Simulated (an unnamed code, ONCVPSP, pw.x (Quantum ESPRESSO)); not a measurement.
# From atom to crystal: ONCV potential for palladium

| Property | Result |
| --- | --- |
| Element | palladium |
| Generator | ONCVPSP 4.0.1.1 (patched build) |
| Type | optimised norm-conserving Vanderbilt (ONCV) |
| Functional | PBE |
| Relativity | scalar-relativistic |
| Frozen core | [Ar] 3d10 |
| Valence charge | 18 |
| Reference configuration | 4s2 4p6 4d10 |
| Partial waves | 4s: rc 1.50 bohr, ncon 4, nbas 8, qcut 9.2 1/bohr, 3 projectors, debl 0.5 Ha; 4p: rc 1.25 bohr, ncon 3, nbas 8, qcut 12.1 1/bohr, 1 projector; 4d: rc 1.70 bohr, ncon 4, nbas 8, qcut 9 1/bohr, 1 projector |
| Local potential | polynomial inside 0.95 bohr (lpopt 5, dvloc0 4 Ha) |
| Core correction | none |

In the s channel the program set the typed energies aside and used -3.136, 0.250, 0.750 Ha.

Crystal test: fcc Pd in pw.x 7.5, no spin, 14³ k-points, Fermi–Dirac smearing 0.01 Ry, cutoffs 130/520 Ry. The reference is all-electron LAPW (unnamed code) with the same functional, mesh and smearing; V0 and B0 come from Birch–Murnaghan fits to the pressures at five volumes. Errors are pseudo minus all-electron; Δ is the rms difference of the E(V) curves that follow from these fits, minima aligned, over ±6 % about the mean V0. Mesh and smearing are coarse, so the numbers serve the comparison and aren't converged zero-temperature values; the lattice is a test structure that the element need not adopt.

All-electron: a0 = 3.948 Å (V0 = 15.38 Å³/atom), B0 = 165.5 GPa.

How far does the potential miss the all-electron equation of state?

mean pressure error (GPa): -0.98; a0 (Å): 3.940; a0 error (%): -0.20; B0 error (%): +2.1; Δ (meV/atom): 3.3. Atomic configuration tests: 2 of 4 tests not solved or not reliable.

```
V (Å³/atom)  P all-electron (GPa)  P pseudo (GPa)
     14.653                  9.14            8.06
     15.038                  3.94            2.91
     15.424                 -0.49           -1.46
     15.810                 -4.24           -5.16
     16.195                 -7.42           -8.30
```

At the middle volume, how do free energy and pressure move when the wave cutoff is lowered (ecutrho kept at four times it)?

```tsv
cutoff (Ry)	shift of F (meV/atom)	shift of P (GPa)
58	+3091.5	-89.40
78	+593.6	-30.16
104	+30.7	-2.94
```

Input at the middle volume:

```
&control
  calculation='scf', prefix='x', pseudo_dir='./', outdir='./tmp', tstress=.true., disk_io='none'
/
&system
  ibrav=0, nat=1, ntyp=1, ecutwfc=130, ecutrho=520, nbnd=17,
  occupations='smearing', smearing='fd', degauss=0.01
/
&electrons
  conv_thr=1e-09, mixing_beta=0.4, electron_maxstep=70
/
ATOMIC_SPECIES
Pd 1.0 Pd.UPF
CELL_PARAMETERS angstrom
  0.00000000 1.97570610 1.97570610
  1.97570610 0.00000000 1.97570610
  1.97570610 1.97570610 0.00000000
ATOMIC_POSITIONS crystal
Pd 0.0000 0.0000 0.0000
K_POINTS automatic
14 14 14 0 0 0
```

```bash
pw.x < Pd.scf.in > Pd.scf.out
```

Lines of the output:

```
Message from routine setup:
     using ibrav=0 with symmetry is DISCOURAGED, use correct ibrav instead
     lattice parameter (alat)  =       5.2800  a.u.
     unit-cell volume          =     104.0863 (a.u.)^3
     number of electrons       =        18.00
     number of Kohn-Sham states=           17
     kinetic-energy cutoff     =     130.0000  Ry
     charge density cutoff     =     520.0000  Ry
     scf convergence threshold =      1.0E-09
     Exchange-correlation= PBE
     number of k points=   104  Fermi-Dirac smearing, width (Ry)=  0.0100
     iteration #  1     ecut=   130.00 Ry     beta= 0.40
     total energy              =    -255.26401495 Ry
     estimated scf accuracy    <       0.26381614 Ry
     iteration #  2     ecut=   130.00 Ry     beta= 0.40
     total energy              =    -255.31854588 Ry
     estimated scf accuracy    <       0.00914159 Ry
     iteration #  3     ecut=   130.00 Ry     beta= 0.40
     total energy              =    -255.31916350 Ry
     estimated scf accuracy    <       0.00219112 Ry
     iteration #  4     ecut=   130.00 Ry     beta= 0.40
     total energy              =    -255.31932772 Ry
     estimated scf accuracy    <       0.00004799 Ry
     iteration #  5     ecut=   130.00 Ry     beta= 0.40
     total energy              =    -255.31932289 Ry
     estimated scf accuracy    <       0.00001726 Ry
     iteration #  6     ecut=   130.00 Ry     beta= 0.40
     total energy              =    -255.31932596 Ry
     estimated scf accuracy    <       0.00000362 Ry
     iteration #  7     ecut=   130.00 Ry     beta= 0.40
     total energy              =    -255.31932627 Ry
     estimated scf accuracy    <       0.00000032 Ry
     iteration #  8     ecut=   130.00 Ry     beta= 0.40
     total energy              =    -255.31932628 Ry
     estimated scf accuracy    <       0.00000005 Ry
     iteration #  9     ecut=   130.00 Ry     beta= 0.40
     total energy              =    -255.31932629 Ry
     estimated scf accuracy    <          4.4E-09 Ry
     iteration # 10     ecut=   130.00 Ry     beta= 0.40
     the Fermi energy is    18.7461 ev
!    total energy              =    -255.31932629 Ry
     estimated scf accuracy    <          4.0E-10 Ry
     smearing contrib. (-TS)   =      -0.00834614 Ry
     The total energy is F=E-TS. E is the sum of the following terms:
     one-electron contribution =     -83.82540962 Ry
     hartree contribution      =      52.74578035 Ry
     xc contribution           =     -25.29228144 Ry
     ewald contribution        =    -198.93906943 Ry
     convergence has been achieved in  10 iterations
          total   stress  (Ry/bohr**3)                   (kbar)     P=      -14.63
     Message from routine punch:
     Nothing written, as per user request (disk_io='none')
```

The run at the middle volume (104 k-points, 10 iterations) took about 1.8 min on one core of a shared host (Neoverse-N1, 64 threads, 124 GiB, load 54).
